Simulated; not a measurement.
CdHg3O4 under compression: one row to predict

It was reached by relaxing an invented guess, and it needn't be the stable form of this composition.

Theory: DFT PBE, scalar-relativistic, plane waves, PAW. Plane waves to 420 eV, an 8×8×8 mesh through Γ for the 8-atom cell and 0.10 eV Gaussian smearing; no spin polarisation.

```cif
data_structure
_symmetry_space_group_name_H-M 'Pm-3m'
_symmetry_Int_Tables_number 221
_cell_length_a 4.8867
_cell_length_b 4.8867
_cell_length_c 4.8867
_cell_angle_alpha 90.000
_cell_angle_beta 90.000
_cell_angle_gamma 90.000
_cell_volume 116.70
loop_
_atom_site_label
_atom_site_type_symbol
_atom_site_symmetry_multiplicity
_atom_site_Wyckoff_symbol
_atom_site_fract_x
_atom_site_fract_y
_atom_site_fract_z
_atom_site_occupancy
Cd1 Cd 1 a 0.00000 0.00000 0.00000 1
Hg1 Hg 3 c 0.50000 0.00000 0.50000 1
O1 O 3 d 0.00000 0.50000 0.00000 1
O2 O 1 b 0.50000 0.50000 0.50000 1
```

The cell was set to several volumes, with shape and atoms relaxed at each where symmetry leaves them free. Pressure is positive in compression, and energies count from the lowest row. No row has a gap on its mesh.

```
row  V (Å³/atom)  P (GPa)  ΔE (meV/atom)
  1       12.837    20.41           98.1
  2       13.274    13.85           51.6
  3       13.712        ?              ?
  4       14.149     3.81            5.0
  5       14.587     0.00            0.0
  6       15.025    -3.18            4.5
  7       15.462    -5.83           16.9
  8       16.046    -8.67           43.6
```

Problem. Find B = −V·ΔP/ΔV from rows 4 and 6 and from rows 1 and 2, and from the two its slope B′ and its value B0 at zero pressure.

Solution. Rows 4 and 6 give −(14.149 + 15.025)/2 × (-3.18 − (3.81))/(15.025 − 14.149) = 116.4 GPa at a mean pressure of 0.31 GPa. Rows 1 and 2 give −(12.837 + 13.274)/2 × (13.85 − (20.41))/(13.274 − 12.837) = 196.0 GPa at a mean pressure of 17.13 GPa. So B′ = (196.0 − 116.4)/(17.13 − (0.31)) = 4.73 and B0 = 116.4 − 4.73 × (0.31) = 114.9 GPa. A third-order Birch–Murnaghan fit to all the energies gives B0 = 115.8 GPa and B′ = 5.0.

Problem. Estimate the pressure and energy of row 3.

Solution. From row 5, V0 = 14.587 × (1 + (0.00)/114.9) = 14.587 Å³/atom. Murnaghan's form P = (B0/B′)·[(V0/V)^B′ − 1] gives (114.9/4.73) × [(14.587/13.712)^4.73 − 1] = 8.26 GPa; the computed pressure is 8.38 GPa, so the estimate is off by -0.12 GPa. The work of compression from row 4, with the mean of the two pressures, gives ΔE = 5.0 + (8.26 + 3.81)/2 × (14.149 − 13.712)/160.2 × 1000 = 21.5 meV/atom (1 eV/Å³ = 160.2 GPa); the computed value is 21.5 meV/atom.

Spin–orbit coupling, which can matter for Hg, is left out. All volumes keep the k mesh of the relaxed cell. Symmetry constrained the relaxation, so the result can be a saddle point.

Wall times with 8 atoms in the input, where recorded: PBE single point (7 runs), 19 to 28 s each; PBE cell relaxation, 2.2 min. They ran on one thread of Intel Xeon at 2.5 GHz (Skylake/Cascade Lake). Launch command: `dft run input.yaml --threads 1 --pin off --max-ram 2560MiB --backend cpu --events-out ev --progress --plain --runs-dir out`. This isn't a like-for-like benchmark. The hosts were shared, and the program was a development build.
